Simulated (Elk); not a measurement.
## A metal with nuclear charge 77.28 (Ir–Pt)

Fractional nuclear charges stand for the mean of neighbouring elements (the virtual-crystal approximation); no such atom exists.

Elk 11.2.3 (with local patches), all-electron APW+lo, LDA, scalar-relativistic bands, R·Kmax = 7.5, lmax = 8, energies extrapolated to zero smearing, Fermi–Dirac smearing of 0.082 eV, spheres of 2.41 bohr, meshes bcc 17×17×17, fcc 17×17×17, hcp 16×16×9; all structures at 14.83 Å³/atom, hcp at c/a = 1.62. For eight real non-magnetic metals such differences agreed with a second LAPW code within 2 meV/atom on the same meshes, but the meshes themselves leave up to 10 meV/atom. N(EF) comes from the interpolated density of states. The volume was set, not relaxed.

```
structure  E − E(bcc, no spin) (meV/atom)  N(EF), interpolated DOS (states/eV/atom)
      bcc                             0.0                                      2.03
      fcc                          -496.1                                         ?
      hcp                               ?                                      1.59
```

(1) Fill in "E − E(bcc, no spin) (meV/atom)" for the row "hcp".

(2) Fill in "N(EF), interpolated DOS (states/eV/atom)" for the row "fcc".

## Answers

(1) -399.2.

(2) 1.27.

Timing: 3 timed runs behind this took 48 s to 1.9 min of wall time each, on one thread of Arm Neoverse N1. Launch command: `OMP_NUM_THREADS=1 elk`. The hosts were shared with other jobs, which can slow a run.
